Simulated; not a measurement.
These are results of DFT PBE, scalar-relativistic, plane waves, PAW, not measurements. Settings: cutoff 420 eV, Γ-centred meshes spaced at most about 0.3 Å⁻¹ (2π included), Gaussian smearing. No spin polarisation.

All energies are static (0 K, no zero-point motion).

Two forms of LuIn₂BrO₂ were relaxed alike.

A.

```yaml
crystal:
  lattice:
    - [3.85912, 0.00000, 0.00000]
    - [0.00000, 3.85912, 0.00000]
    - [0.00000, 0.00000, 8.94294]
  atoms:
    - { symbol: Lu, position: [0.50000, 0.50000, 0.04146] }
    - { symbol: In, position: [0.50000, 0.50000, 0.53373] }
    - { symbol: In, position: [0.00000, 0.00000, 0.28561] }
    - { symbol: Br, position: [0.00000, 0.00000, 0.83268] }
    - { symbol: O, position: [0.50000, 0.00000, 0.15326] }
    - { symbol: O, position: [0.00000, 0.50000, 0.15326] }
```

B.

```yaml
crystal:
  lattice:
    - [3.50594, 0.00000, 0.00000]
    - [-1.75297, 3.03624, 0.00000]
    - [0.00000, 0.00000, 11.28675]
  atoms:
    - { symbol: Lu, position: [0.00000, 0.00000, 0.50000] }
    - { symbol: In, position: [0.66667, 0.33333, 0.21718] }
    - { symbol: In, position: [0.33333, 0.66667, 0.78282] }
    - { symbol: Br, position: [0.00000, 0.00000, 0.00000] }
    - { symbol: O, position: [0.66667, 0.33333, 0.59539] }
    - { symbol: O, position: [0.33333, 0.66667, 0.40461] }
```

**Question.** Which would you expect to be lower, and how large is the difference?

**Answer.** A is lower, by 74 meV/atom. A has space group P4mm (No. 99), 22.2 Å³/atom and a gap of 0.34 eV on its mesh; B has space group P-3m1 (No. 164), 20.0 Å³/atom and a gap of 0.08 eV. The shortest distance is 2.17 Å (Lu–O) in A and 2.29 Å (Lu–O) in B. The lower one is the more open, so pressure narrows the difference. In A, Lu is surrounded by 4 O at 2.17 Å, 4 Br at 3.31 Å and 4 In at 3.49 Å; around In on its first site lie 4 In at 3.52 Å, 4 Br at 3.82 Å, 4 In at 3.86 Å and 4 O at 3.91 Å; Br is surrounded by 4 Lu at 3.31 Å, 4 O at 3.46 Å and 4 In at 3.82 Å; around O lie 2 Lu at 2.17 Å, 2 In at 2.26 Å, 4 O at 2.73 Å, 2 Br at 3.46 Å, 4 O at 3.86 Å and 2 In at 3.91 Å; 1 more site not described. In B, Lu has 6 O at 2.29 Å, 6 Lu at 3.51 Å and 6 In at 3.78 Å; In is surrounded by 3 O at 2.93 Å, 3 Br at 3.18 Å, 6 In at 3.51 Å and 3 Lu at 3.78 Å; Br has 6 In at 3.18 Å and 6 Br at 3.51 Å; O is surrounded by 3 Lu at 2.29 Å and 3 In at 2.93 Å. Both come from invented guesses.

Kohn–Sham gaps at this level usually fall short of measured ones. Cells relaxed within their symmetry can be saddle points.
